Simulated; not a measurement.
# Formation energy of RbBr

```yaml
crystal:
  lattice:
    - [0.00000, 3.46173, 3.46173]
    - [3.46173, 0.00000, 3.46173]
    - [3.46173, 3.46173, 0.00000]
  atoms:
    - { symbol: Rb, position: [0.00000, 0.00000, 0.00000] }
    - { symbol: Br, position: [0.50000, 0.50000, 0.50000] }
```

The cell comes from a relaxation on PAW files under the same functional, begun from a database entry that needn't be the ground state.

Level of theory: DFT with r²SCAN, scalar-relativistic, in the program; a Γ-centred 7×7×7 k mesh, Fermi–Dirac smearing of 0.02 eV, no spin polarisation. LAPW: all electrons, basis error target 0.5 meV/atom; PAW: frozen-core files, cutoff 500 eV.

The elements are taken as Br solid Br2, Rb bcc, each relaxed on PAW files under the same functional and computed by the same method as the compound; zero-point and thermal terms are left out. The functional lacks long-range dispersion, which matters for the layered or molecular reference states.

The PAW files were made under PBE.

Q: Give the formation energy by each method, with the residual pressure at this cell and the LAPW gap.

A: 

| method | ΔE(formation) (eV/atom) | P at this cell (GPa) | gap (eV) |
| --- | --- | --- | --- |
| LAPW | -1.988 | 0.01 | 4.89 |
| PAW | -1.989 | 0.01 | – |

Q: Give the LAPW value for one formula unit in kJ/mol.

A: -1.988 eV/atom × 2 atoms × 96.485 kJ/(mol·eV) = -383.6 kJ/mol, at zero temperature and without zero-point motion.

Q: How does the cell move when LAPW relaxes it further?

A: It takes no step: the LAPW pressure of 0.01 GPa and the forces already lie within the run's tolerances.

Run times: 3 timed runs behind this (inputs of 2 atoms) took 4.5 to 10 s of wall time each, on one thread of AMD EPYC 7R13 (Zen 3). Launch command: `dft run input.yaml --threads 1 --pin off --max-ram 2048MiB --backend cpu --events-out ev --progress --plain --runs-dir out`. The hosts were shared, and the program was a development build.
